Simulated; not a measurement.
This trial cell of TiRu4 was written down by chemical analogy (P2_1/m, No. 11). Its size is a guess.

```cif
data_structure
_symmetry_space_group_name_H-M 'P2_1/m'
_symmetry_Int_Tables_number 11
_cell_length_a 4.6060
_cell_length_b 4.2140
_cell_length_c 7.0350
_cell_angle_alpha 90.000
_cell_angle_beta 109.100
_cell_angle_gamma 90.000
_cell_volume 129.03
loop_
_atom_site_label
_atom_site_type_symbol
_atom_site_symmetry_multiplicity
_atom_site_Wyckoff_symbol
_atom_site_fract_x
_atom_site_fract_y
_atom_site_fract_z
_atom_site_occupancy
Ti1 Ti 2 e 0.26670 0.75000 0.20000 1
Ru1 Ru 2 e 0.53330 0.25000 0.40000 1
Ru2 Ru 2 e 0.33330 0.25000 0.00000 1
Ru3 Ru 2 e 0.06670 0.75000 0.80000 1
Ru4 Ru 2 e 0.13330 0.25000 0.60000 1
```

Level of theory: DFT PBE, scalar-relativistic, plane waves, PAW. Cutoff 420 eV, Gaussian smearing, Γ-centred meshes. Cell and atoms relax first on a coarse mesh, the cell is then made exact in the group found at 0.06 to 0.08 Å, and last on a converged mesh; the steps can't lower the symmetry of their start. No spin polarisation.

A guess keeps its type if space group and coordination stay and the shape of the cell changes little (axis ratios within about 15 %, angles within 6°); the volume may change.

Q: Does it keep its structure type, or change into something else?

A: It keeps its type. The symmetry stays P2_1/m (No. 11). The volume per atom grows by 10.1 %, from 12.9 to 14.2 Å³. The shortest distance goes from 2.61 Å (Ti–Ru and Ru–Ru) to 2.65 Å (Ru–Ru). Counting neighbours within 15 % of an atom's shortest distance, the start has Ru 12, Ti 12 and the end Ru 12, Ti 12.

The zero of energy is the elements' standard structures at the same level; no fitted shifts are applied.

Q: At what energy does it end?

A: −0.14 eV/atom. A negative formation energy is needed for stability but isn't enough: competing phases decide.

The last run used an 8×8×6 mesh (in the run's order of axes) for its 10-atom cell and Gaussian smearing of 0.10 eV. A later test with randomly moved atoms came back to the same energy, though modes that don't fit the test's cell weren't probed.

Wall-clock times with 10 atoms in the input, where recorded: PBE single point, 68 s; PBE cell relaxation (2 runs), 56 s to 7.7 min each. They ran on one thread of Intel Xeon Platinum 8488C (Sapphire Rapids). Launch command: `dft run input.yaml --threads 1 --pin off --max-ram 2560MiB --backend cpu --events-out ev --progress --plain --runs-dir out`. This isn't a like-for-like benchmark. The hosts were shared, and the program was a development build.
